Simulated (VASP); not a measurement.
# MgO: convergence, band structure

MgO, Fm-3m (no. 225), 2 atoms in the cell. LDA; PAW potentials Mg, O (LDA set). VASP 6.6.1.

Wanted: band energies at the path's corners within 0.02 eV; smallest gap over path and mesh within 0.01 eV.

What the run is for: bands; Route: KPOINTS_OPT.

Caution: the series after EDIFF ran at its loose choice, so their scatter is partly unfinished convergence.

Band energies at the path's corners: the two highest filled and two next bands alone, counted from the valence top.

POSCAR:
```
MgO
1.0
    0.0000000000      2.0970013927      2.0970013927
    2.0970013927      0.0000000000      2.0970013927
    2.0970013927      2.0970013927      0.0000000000
Mg O
1 1
Direct
    0.0000000000      0.0000000000      0.0000000000
    0.5000000000      0.5000000000      0.5000000000
```

The series start from Plane-wave cutoff (eV): 460; k-point mesh: 7 × 7 × 7; Electronic threshold (eV): 1e-6; Precision mode (PREC): Accurate; Bands in all (NBANDS): 16. Each series keeps the choices made before it, and each single choice may use up half of a tolerance.

## Plane-wave cutoff (eV)

| Plane-wave cutoff (eV) | Band energies at the path's corners, largest deviation (eV) | Smallest gap over path and mesh (eV) | Time (s) |
|---|---|---|---|
| 320 | 0.164 | 4.809 | 7.0 |
| 400 | 0.027 | 4.790 | 10 |
| 460 | 0.008 | 4.785 | 9.1 |
| 520 | 0.003 | 4.783 | 12 |
| 640 (reference) | 0.000 | 4.785 | 9.9 |

Chosen: 460, the loosest value from which every tighter one stays within half of the tolerance.

## k-point mesh

| k-point mesh | Band energies at the path's corners, largest deviation (eV) | Smallest gap over path and mesh (eV) | Time (s) |
|---|---|---|---|
| 3 × 3 × 3 | 0.080 | 4.731 | 8.4 |
| 4 × 4 × 4 | 0.015 | 4.774 | 7.9 |
| 5 × 5 × 5 | 0.003 | 4.783 | 8.8 |
| 6 × 6 × 6 | 0.001 | 4.784 | 10 |
| 7 × 7 × 7 | 0.000 | 4.785 | 9.1 |
| 9 × 9 × 9 | 0.000 | 4.785 | 11 |
| 11 × 11 × 11 (reference) | 0.000 | 4.785 | 15 |

Chosen: 5 × 5 × 5.

## Electronic threshold (eV)

| Electronic threshold (eV) | Band energies at the path's corners, largest deviation (eV) | Smallest gap over path and mesh (eV) | Time (s) |
|---|---|---|---|
| 0.001 | 0.003 | 4.782 | 5.1 |
| 0.0001 | 0.000 | 4.782 | 5.4 |
| 1e-5 | 0.000 | 4.782 | 5.8 |
| 1e-6 | 0.000 | 4.783 | 4.8 |
| 1e-7 (reference) | 0.000 | 4.783 | 5.8 |

Chosen: 0.001.

## Precision mode (PREC)

| Precision mode (PREC) | Band energies at the path's corners, largest deviation (eV) | Smallest gap over path and mesh (eV) | Time (s) |
|---|---|---|---|
| SingleN | 0.001 | 4.783 | 2.3 |
| Normal | 0.000 | 4.782 | 2.3 |
| Accurate (reference) | 0.000 | 4.782 | 5.1 |

Chosen: SingleN.

## Bands in all (NBANDS)

| Bands in all (NBANDS) | Band energies at the path's corners, largest deviation (eV) | Smallest gap over path and mesh (eV) | Time (s) |
|---|---|---|---|
| 6 | 0.005 | 4.779 | 1.3 |
| 7 | 0.003 | 4.781 | 1.7 |
| 8 | 0.001 | 4.782 | 1.6 |
| 10 | 0.001 | 4.780 | 1.7 |
| 16 | 0.001 | 4.783 | 2.3 |
| 26 (reference) | 0.000 | 4.782 | 3.1 |

Chosen: 6.

## All choices together

| Input | Band energies at the path's corners, largest deviation (eV) | Smallest gap over path and mesh (eV) | Time (s) |
|---|---|---|---|
| the program's defaults (naive) | 0.026 | 4.790 | 3.8 |
| chosen settings | 0.007 | 4.779 | 1.3 |
| reference settings throughout | 0.000 | 4.785 | 46 |

The tolerance is met.

## The input

INCAR:
```
GGA = CA
ISMEAR = 0
SIGMA = 0.03
LWAVE = False
LCHARG = False
NBANDS = 6
PREC = SingleN
LASPH = True
LREAL = False
ALGO = Normal
EDIFF = 0.001
NELM = 120
GGA_COMPAT = False
ENCUT = 460
EFERMI = MIDGAP
```

KPOINTS:
```
Automatic mesh
0
Gamma
  5 5 5
  0 0 0
```

KPOINTS_OPT:
```
path GXWKGLUWLK,UX
5
line-mode
reciprocal
 0.0000000000  0.0000000000  0.0000000000  G
 0.5000000000  0.0000000000  0.5000000000  X

 0.5000000000  0.0000000000  0.5000000000  X
 0.5000000000  0.2500000000  0.7500000000  W

 0.5000000000  0.2500000000  0.7500000000  W
 0.3750000000  0.3750000000  0.7500000000  K

 0.3750000000  0.3750000000  0.7500000000  K
 0.0000000000  0.0000000000  0.0000000000  G

 0.0000000000  0.0000000000  0.0000000000  G
 0.5000000000  0.5000000000  0.5000000000  L

 0.5000000000  0.5000000000  0.5000000000  L
 0.6250000000  0.2500000000  0.6250000000  U

 0.6250000000  0.2500000000  0.6250000000  U
 0.5000000000  0.2500000000  0.7500000000  W

 0.5000000000  0.2500000000  0.7500000000  W
 0.5000000000  0.5000000000  0.5000000000  L

 0.5000000000  0.5000000000  0.5000000000  L
 0.3750000000  0.3750000000  0.7500000000  K

 0.6250000000  0.2500000000  0.6250000000  U
 0.5000000000  0.0000000000  0.5000000000  X
```

Commands:
```
cat potpaw_LDA.64/Mg/POTCAR potpaw_LDA.64/O/POTCAR > POTCAR
mpirun -np 1 vasp_std > vasp.out
```

Limits: LDA gaps are mostly well below measured ones; 5 points a segment give these numbers, but are too few to draw the bands.

The chosen input took VASP 6.6.1 1.3 s on 1 core (Intel Xeon Platinum 8488C (Sapphire Rapids)), a shared host.

## An input that fails: too few bands

VASP's message: The number of bands is not sufficient to hold all electrons. I am sorry, but this calculation does not make sense. If you want to calculate only selected states, you need to set either EFERMI or EREF. EREF specifies around which energy states are supposed to be calculated. I found NBANDS = 3, NELECT = ….

Changes against the starting input:
```
- NBANDS = 16
- NELM = 120
+ NBANDS = 3
+ NELM = 83
```
